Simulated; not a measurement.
Method: DFT PBE, scalar-relativistic, plane waves, PAW. All cells share a 420 eV cutoff and Γ-centred k meshes spaced about 0.3 Å⁻¹ or finer (0.25 for metals, 2π included). No spin polarisation.

Temperature and zero-point effects are left out.

Compare these two cells of NbC₂, each relaxed at this level.

1.

```cif
data_structure
_symmetry_space_group_name_H-M 'I4/mcm'
_symmetry_Int_Tables_number 140
_cell_length_a 4.5436
_cell_length_b 4.5436
_cell_length_c 5.7389
_cell_angle_alpha 90.000
_cell_angle_beta 90.000
_cell_angle_gamma 90.000
_cell_volume 118.48
loop_
_atom_site_label
_atom_site_type_symbol
_atom_site_symmetry_multiplicity
_atom_site_Wyckoff_symbol
_atom_site_fract_x
_atom_site_fract_y
_atom_site_fract_z
_atom_site_occupancy
Nb1 Nb 4 a 0.00000 0.00000 0.75000 1
C1 C 8 h 0.10776 0.60776 0.00000 1
```

2.

```cif
data_structure
_symmetry_space_group_name_H-M 'R-3m:H'
_symmetry_Int_Tables_number 166
_cell_length_a 3.1126
_cell_length_b 3.1126
_cell_length_c 12.1619
_cell_angle_alpha 90.000
_cell_angle_beta 90.000
_cell_angle_gamma 120.000
_cell_volume 102.04
loop_
_atom_site_label
_atom_site_type_symbol
_atom_site_symmetry_multiplicity
_atom_site_Wyckoff_symbol
_atom_site_fract_x
_atom_site_fract_y
_atom_site_fract_z
_atom_site_occupancy
Nb1 Nb 3 b 0.66667 0.33333 0.83333 1
C1 C 6 c 0.00000 0.00000 0.94476 1
```

**Question.** Which would you expect to be lower, and how large is the difference?

**Answer.** Cell 1 is lower, by 47 meV/atom. Cell 1 has space group I4/mcm (No. 140), 9.9 Å³/atom and no gap on its mesh; cell 2 has space group R-3m (No. 166), 11.3 Å³/atom and no gap. Counting C atoms around Nb (those within 1.25 times the shortest such distance or 1.15 times the sum of covalent radii), cell 1 has Nb 8 and cell 2 has Nb 6. Cell 1 and cell 2 both hold C–C pairs. The denser one is the lower, and pressure would at first widen the difference. Even the lower one lies +0.39 eV/atom against the reference forms of the elements (uncorrected), so neither is stable at this level. Both come from trial cells of a structure search, whose lowest cell (C2/c, 14.0 Å³/atom) lies 129 meV/atom below the lower of the two.

Trial moments fell under 0.15 μB along the way in I4/mcm and R-3m; another start might hold them. Cells relaxed within their symmetry can be saddle points. Some candidate types were left out of the draw beforehand, so a known form may be missing.

The preference for the I4/mcm cell probably comes from its metal–carbon and metal–metal bonding rather than from stronger carbon pairs. Nb has 8 carbon neighbours there against 6 in R-3m, though the individual contacts are longer, and the Nb atoms line up along c at a spacing close to that in elemental niobium, which favours d–d overlap. The C–C pairs are slightly longer than in R-3m, and in both cells closer to a double than a triple bond. This suggests that Nb d electrons enter the C₂ π* orbitals, weakening the pair while strengthening its bond to the metal.

Dense packing is not a general route to low energy here, since the C2/c cell is both the most open and the lowest of the three. Even that cell remains above the elements, in keeping with the known chemistry of niobium, which forms carbides with isolated carbon atoms in metal octahedra and leaves excess carbon as graphite. Compression would initially favour I4/mcm over C2/c, but the energies don't show whether it could then resist decomposition into monocarbide and carbon.

Wall time of the runs with 3 to 6 atoms in the input, where recorded: PBE single point (2 runs), 2.8 to 5.1 s each; PBE cell relaxation (3 runs), 21 to 45 s each. They ran on one thread of Intel Xeon 6975P-C (Granite Rapids). Launch command: `dft run input.yaml --threads 1 --pin off --max-ram 2560MiB --backend cpu --events-out ev --progress --plain --runs-dir out`. Each time covers all that its run computed. The hosts were shared, and the program was a development build.
